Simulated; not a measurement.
Theory: DFT PBE, scalar-relativistic, plane waves, PAW, and for the lanthanide a 4f-in-core norm-conserving potential. Settings: cutoff 690 eV, Γ-centred meshes spaced at most about 0.3 Å⁻¹, and about 0.25 Å⁻¹ or finer for metals (2π included), Gaussian smearing. No spin polarisation in the final relaxations.

All energies are static (0 K, no zero-point motion). All come from trial cells, and lower structures may exist.

Question: Order these relaxed structures of Ho2C3 by energy, lowest first, with the energy over the lowest of them.
1.

```
CELL_PARAMETERS angstrom
4.73100 0.00000 0.00000
0.00000 4.73100 0.00000
0.00000 0.00000 7.77234
ATOMIC_POSITIONS crystal
Ho 0.00000 0.50000 0.50000
Ho 0.50000 0.00000 0.50000
C 0.50000 0.50000 0.32883
C 0.50000 0.50000 0.67117
C 0.50000 0.50000 0.50000
```

2.

```
CELL_PARAMETERS angstrom
5.44458 0.00000 0.00000
-2.72229 4.71515 0.00000
0.00000 0.00000 3.33366
ATOMIC_POSITIONS crystal
Ho 0.33333 0.66667 0.00000
Ho 0.00000 0.00000 0.00000
C 0.57804 0.42196 0.00000
C 0.57804 0.15607 0.00000
C 0.84393 0.42196 0.00000
```

3.

```
CELL_PARAMETERS angstrom
4.08840 0.00000 0.00000
-2.04420 3.54066 0.00000
0.00000 0.00000 5.15292
ATOMIC_POSITIONS crystal
Ho 0.66667 0.33333 0.24075
Ho 0.33333 0.66667 0.75925
C 0.66667 0.33333 0.71981
C 0.33333 0.66667 0.28019
C 0.00000 0.00000 0.00000
```

4.

```
CELL_PARAMETERS angstrom
3.64051 0.00000 0.00000
0.00000 3.64051 0.00000
0.00000 0.00000 5.12627
ATOMIC_POSITIONS crystal
Ho 0.50000 0.00000 0.27586
Ho 0.00000 0.50000 0.72414
C 0.00000 0.50000 0.23121
C 0.50000 0.00000 0.76879
C 0.50000 0.50000 0.00000
```

Answer: 4 (0 meV/atom), 2 (20 meV/atom), 1 (95 meV/atom), 3 (220 meV/atom). Forms: 4 P-4m2; 2 P-6m2; 1 P4/mmm; 3 P-3m1. Counting C atoms around Ho (those within 1.25 times the shortest such distance or 1.15 times the sum of covalent radii; a plus sign parts nearer from farther groups; a slash parts the counts of unlike sites): cell 4 has Ho 2+6; cell 2 has Ho 3/6; cell 1 has Ho 2+4; cell 3 has Ho 8. Cell 2 holds C–C units of three or more atoms (shortest 1.45 Å); cell 1 holds C–C units of three or more atoms (shortest 1.33 Å) (bonds between like non-metal atoms; other contacts aren't counted). Even the lowest lies +0.71 eV/atom against the elements.

Weakly bound directions are ill-defined at this level, which has no dispersion term (P4/mmm), and this can change margins and order among such cells. Cells relaxed within their symmetry can be saddle points. Some candidate types were left out of the draw beforehand, so a known form may be missing.

The lanthanide is trivalent by construction, without f bands, f moments or other valences. The reference runs of the other elements, and any phases without the lanthanide, used 420 eV, which shifts energies against them by under 10 meV/atom. The lanthanide's reference is the lowest of its hcp, dhcp and fcc cells.

Run times: 4 of the runs behind this (PBE cell relaxation; inputs of 5 atoms) took 58 s to 4.7 min of wall time each, on one thread of Arm Neoverse V2. Launch command: `dft run input.yaml --threads 1 --pin off --max-ram 2560MiB --backend cpu --events-out ev --progress --plain --runs-dir out`. The hosts were shared, so the times are rough. The program was a development build.
